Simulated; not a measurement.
# Formation energy of NiP2 in the CdI2-type structure

The computed numbers are results of PBE, scalar-relativistic (collinear spin) in a plane-wave PAW code at 420 eV, 14×14×8 k-mesh, Gaussian smearing of 0.05 eV. The datasets are the program's generated set soft_2.

This is a trial structure; measured cells of the compound in the Crystallography Open Database are in space group C2/c.

Symmetry: P-3m1, No. 164, trigonal system. The conventional cell has a = 3.167 Å, b = 3.167 Å, c = 4.479 Å, α = 90.00°, β = 90.00°, γ = 120.00°. Ni (site symmetry -3m) is surrounded by 6 P at 2.34 Å. P (site symmetry 3m) is surrounded by 3 Ni at 2.34 Å and 3 P at 2.39 Å. (Shells end 15 % past the nearest neighbour.)

The elements were computed in their standard states with the same datasets, cutoff and functional. Total energies depend on the potentials used, so only differences within one code and one set of settings carry meaning.

Energy of the relaxed cell (3 atoms, smearing extrapolated to zero): -7351.467 eV. Elements, in eV/atom: Ni -5839.721, P -755.674.

**Question.** What is the formation energy?

**Answer.** [-7351.467 − (1 × -5839.721 + 2 × -755.674)] / 3 = -0.13 eV/atom, or -13 kJ per mole of atoms.

The value is for 0 K, without zero-point energy. A negative value shows stability against the elements alone, not against other compounds or structures.

Timing: the run behind this (3 atoms in its input, 3 SCF iterations) took 42 s (wall time) on 2 threads of Arm Neoverse V1, with a peak memory of 0.76 GiB. Launch command: `dft run input.yaml --threads 2 --pin off --max-ram 2662MiB --backend cpu --events-out ev --progress --plain --runs-dir out`. The host was shared, so the time is rough. The program was a development build.
